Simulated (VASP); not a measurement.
Input of a VASP 6.6.1 run:

File INCAR:

```
SYSTEM = MgSe
PREC = Accurate ; ENCUT = 520
EDIFF = 1E-6 ; ISMEAR = -1
SIGMA = 0.02 ; LREAL = .False.
LASPH = .True. ; NELM = 100
ALGO = Normal ; ISIF = 2
LWAVE = .False. ; LCHARG = .False.
GGA = PE ; NBANDS = 11
```

KPOINTS

```
regular mesh
0
Gamma
  6 6 6
  0 0 0
```

POSCAR

```
MgSe
1.0
    3.4298717665      0.0000000000      0.0000000000
    0.0000000000      3.4298717665      0.0000000000
    0.0000000000      0.0000000000      3.4298717665
Mg Se
1 1
Direct
    0.0000000000      0.0000000000      0.0000000000
    0.5000000000      0.5000000000      0.5000000000
```

Potentials or basis: VASP PAW PBE potentials, release 64 (Mg, Se).

Run with:

```sh
$ cat potpaw_PBE.64/Mg/POTCAR potpaw_PBE.64/Se/POTCAR > POTCAR
$ mpirun -np 1 vasp_std > vasp.out
```

(1) Predict the pressure.

(2) What does it give for the band gap on the k mesh?

## Answers

(1) 1.1 GPa.

(2) none (metal or under the smearing width).

Run time: the PBE single point behind this (2 atoms in its input) took 8.2 s on one MPI rank of Intel Xeon 6975P-C (Granite Rapids). The host was shared, so the time is rough.
